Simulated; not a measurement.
**Structure relaxation of LiO3**

These are results of an electronic-structure code, DFT PBE, scalar-relativistic, plane waves, PAW, not measurements. Cutoff 420 eV, Γ-centred k mesh, Gaussian smearing, collinear spin, first started from parallel moments.

LiO3 was placed on the BiF3 (D0_3) structure type (Fm-3m, No. 225), with Li in place of Bi, O in place of F, at a guessed volume.

```yaml
crystal:
  lattice:
    - [0.00000, 2.84020, 2.84020]
    - [2.84020, 0.00000, 2.84020]
    - [2.84020, 2.84020, 0.00000]
  atoms:
    - { symbol: Li, position: [0.00000, 0.00000, 0.00000] }
    - { symbol: O, position: [0.50000, 0.50000, 0.50000] }
    - { symbol: O, position: [0.25000, 0.25000, 0.25000] }
    - { symbol: O, position: [0.75000, 0.75000, 0.75000] }
```

Steps on the 6×6×6 mesh (4 atoms). 6 of 6 steps are shown, and the free energy counts from the last. Trial steps that were taken back and renewals of the plane-wave basis can be among the rows.

```csv
step,ΔF (meV/atom),V (Å³/atom),P (GPa)
1,30.1,11.46,-6.13
2,-2.6,10.29,-0.70
3,-3.6,10.16,0.12
4,0.2,10.16,-0.63
5,-0.6,10.06,0.05
6,0.0,10.06,-0.02
```

A final relaxation ran on a 14×14×14 mesh. The relaxed crystal, Fm-3m (No. 225):

```
Li O
1.0
     0.00000    2.71853    2.71853
     2.71853    0.00000    2.71853
     2.71853    2.71853    0.00000
Li O
1 3
Direct
  0.00000 0.00000 0.00000
  0.50000 0.50000 0.50000
  0.25000 0.25000 0.25000
  0.75000 0.75000 0.75000
```

- Volume per atom: 10.05 Å³
- Density: 2.27 g/cm³
- Energy over the elements: 0.66 eV/atom
- Gap on the 14×14×14 mesh: 0 eV (a metal)
- Net moment per atom: 1.25 μB
- Largest site moment: 1.76 μB

The zero of energy is the elements' standard structures at the same level (O₂ as a molecule); no fitted shifts are applied.

The final run used a 14×14×14 mesh on its 4-atom cell and 0.10 eV smearing. The k mesh leaves about 4 meV/atom of noise in metals.

A structure relaxed within its symmetry needn't be a true minimum.

Cost: 2 runs of about 0.74 core-minutes in all, on Arm Neoverse V1 (shared hosts).